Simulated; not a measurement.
A crystal relaxed with r2SCAN has space group P-4m2 (No. 115) and a = 3.410 Å, c = 9.725 Å.

```tsv
atom	site	x	y	z
Xx	1a	0.0000	0.0000	0.0000
N	2g	0.0000	0.5000	0.0957
In	2f	0.5000	0.5000	0.2315
N	2g	0.5000	0.0000	0.3658
In	1d	0.0000	0.0000	0.5000
```

The r2SCAN gap is direct at Γ: 0.56 eV. With HSE06 the gap is 1.23 eV and direct, at Γ. Meshes: r2SCAN 8×8×4, HSE06 4×4×2.

Problem. Which element is Xx?
A. Al
B. Ga
C. Tl
D. B

Solution. A. Xx is Al: AlIn3N4, ordered on the zincblende lattice (P-4m2) with 8 atoms a cell. Around Al lie 4 N at 1.94 Å; around N lie 2 Al at 1.94 Å and 2 In at 2.16 Å; around In lie 4 N at 2.15–2.16 Å; around N lie 4 In at 2.15 Å; around In lie 4 N at 2.15 Å.

The cell comes from a prototype generator: it can be a known phase or a hypothetical one. Spin polarisation is off.

The runs are scalar-relativistic, without spin-orbit coupling.

The meshes of the hybrids are coarse, so their gaps aren't converged to the digits shown.

Run times: 6 timed runs behind this (inputs of 8 atoms) took 4.5 to 35 s of wall time each (median 15 s), on 4 threads of Intel Xeon 6975P-C (Granite Rapids). The hosts were shared with other jobs. The program was a development build.
